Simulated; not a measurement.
**Calculated 181Ta nuclear quadrupole resonance for Ta₂C**

Cell: a structure deposited in the COD, ions relaxed with PBE at fixed cell.

```
CELL_PARAMETERS angstrom
3.10590 0.00000 0.00000
-1.55295 2.68979 0.00000
0.00000 0.00000 4.94640
ATOMIC_POSITIONS crystal
Ta 0.33333 0.66667 0.25352
Ta 0.66667 0.33333 0.74648
C 0.00000 0.00000 0.00000
```

Sites (sets of like atoms) are named by element and the number of their first atom in this list.

Level of theory: DFT, LDA, plane waves and PAW, scalar-relativistic, 420 eV cutoff, Γ-centred 17×17×10 k-points, Fermi–Dirac smearing 0.05 eV.

181Ta: I = 7/2, Q = 3170 mb (year-2017 value). Static lattice, zero field.

Task: At which frequencies do the 181Ta NQR lines lie?

Result: For I = 7/2 and η = 0 the lines are |C_Q|/14 times 1, 2 and 3; η shifts the lowest up most.

```
site  atoms  V_zz (10²¹ V/m²)  C_Q (MHz)     η  line frequencies (MHz)
  Ta   1, 2             -8.49       -651  0.00       46.5, 93.0, 139.5
```

An axis of threefold or higher order runs through Ta, so V_zz lies along it and η is zero.

At this cell the LDA pressure is -9 GPa, so with LDA the cell would shrink if it were relaxed. The largest force is 0.3 eV/Å, so the atoms aren't at the calculated equilibrium and relaxing them would move these values. The run finds no gap above 0.1 eV (a metal, or nearly one), so the gradients can move by 10 % or more with the k-mesh. Without spin–orbit coupling the gradients at and beside Ta can be off by some per cent, at some sites by more.

Time and hardware: the run behind this (3 atoms in its input) took 18 s of wall time on one thread of Intel Xeon Platinum 8259CL (Skylake/Cascade Lake), with a peak memory of 0.55 GiB. Launch command: `dft run input.yaml --threads 1 --pin off --max-ram 3072MiB --backend cpu --events-out ev --progress --plain --runs-dir out`. The host was shared, so the time is rough. The program was a development build.
